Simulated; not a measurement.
# CsCu2Br3 in 6 trial structures

CsCu2Br3 was placed in 6 structures, borrowed from other compounds or built from prototypes, and relaxed with PBEsol and then r2SCAN+rVV10 in a plane-wave code, symmetry kept. Energies are static, from a final single point; gaps are the least over its mesh and special points. The cells were built from prototypes, so some may not be known phases; spin polarisation is off.

| start | ends in | volume (Å³/atom) | energy, r2SCAN+rVV10 (meV/atom) | gap, r2SCAN+rVV10 (eV) | shaken (PBEsol) |
| --- | --- | --- | --- | --- | --- |
| CaSm2S3 type (No. 164) | P-3m1 | 25.03 | 30 | 1.08 | falls 180 meV |
| MnCd2Te3 type (No. 156) | P3m1 | 29.53 | 18 | 0.62 | falls 37 meV |
| LaAl2Cu3 type (No. 65) | Cmmm | 28.95 | 173 | 0.16 | falls 332 meV |
| CeAl2Cu3 type (No. 65) | Cmmm | 28.95 | 173 | 0.17 | falls 344 meV |
| YB2Ru3 type (No. 191) | P6/mmm | 25.37 | 48 | 0.14 | falls 230 meV |
| SrCu2O3 type (No. 65) | Cmmm | 33.23 | 0 | 1.12 | falls 149 meV |

Energies count from the lowest cell; the last column tells what a randomly displaced small cell does when relaxed without symmetry, which tests only the distortions that fit it.

Of the symmetric cells the lowest is the one started from SrCu2O3 type (No. 65), which ends in Cmmm (No. 65), 18 meV an atom below the next (MnCd2Te3 type (No. 156)). With PBEsol alone and the shaken cells counted, the lowest of the cells computed is the shaken one from YB2Ru3 type (No. 191) (Imm2), about 150 meV an atom below the lowest symmetric cell, that from SrCu2O3 type (No. 65). Other structures, not tried here, could lie lower.

The start from LaAl2Cu3 type (No. 65) relaxes into the same structure as CeAl2Cu3 type (No. 65). The falls are PBEsol's, in meV an atom on the shaken cell's own mesh; a cell that falls isn't a minimum, and its place in the table may change once it distorts.

The cells in order of energy (the first three):
- SrCu2O3 type (No. 65): Cmmm, 33.23 Å³ an atom. Cs is surrounded by 8 Br at 3.53–3.73 Å; Cu is surrounded by 2 Br at 2.32–2.37 Å; Br is surrounded by 1 Cu at 2.32 Å and 2 Cs at 3.53 Å; Br is surrounded by 2 Cu at 2.37 Å and 4 Cs at 3.73 Å.
- MnCd2Te3 type (No. 156): P3m1, 29.53 Å³ an atom. Cs has 4 Br at 3.29–3.45 Å; Cu has 4 Br at 2.43–2.49 Å; Cu has 4 Br at 2.42–2.48 Å; Br has 4 Cu at 2.43–2.48 Å; Br has 1 Cu at 2.42 Å and 3 Cs at 3.29 Å; Br has 3 Cu at 2.49 Å and 1 Cs at 3.45 Å.
- CaSm2S3 type (No. 164): P-3m1, 25.03 Å³ an atom. Cs is surrounded by 6 Br at 3.46 Å; Cu is surrounded by 6 Br at 2.68–2.75 Å; Br is surrounded by 3 Cu at 2.68 Å and 3 Cs at 3.46 Å; Br is surrounded by 6 Cu at 2.75 Å.

The lowest symmetric cell:
```
Cs Cu Br
1.0
     2.83082   -7.26491    0.00000
     2.83082    7.26491    0.00000
     0.00000    0.00000    4.84751
Cs Cu Br
1 2 3
Direct
  0.00000 0.00000 0.50000
  0.66333 0.33667 0.00000
  0.33667 0.66333 0.00000
  0.17678 0.82322 0.00000
  0.82322 0.17678 0.00000
  0.50000 0.50000 0.00000
```

Spin-orbit coupling is left out.

Wall times with 6 atoms in the input: r2SCAN+rVV10 single point (6 runs), 19 to 79 s each; r2SCAN+rVV10 relaxation (6 runs), 67 s to 2.9 min each; PBEsol relaxation (12 runs), 28 s to 21 min each. They ran on 2 threads of various AMD EPYC and Arm Neoverse processors. Launch command: `dft run input.yaml --threads 2 --pin off --max-ram 2211MiB --backend cpu --events-out ev --progress --plain --runs-dir out`. This isn't a like-for-like benchmark. The hosts were shared with other jobs. The program was a development build.
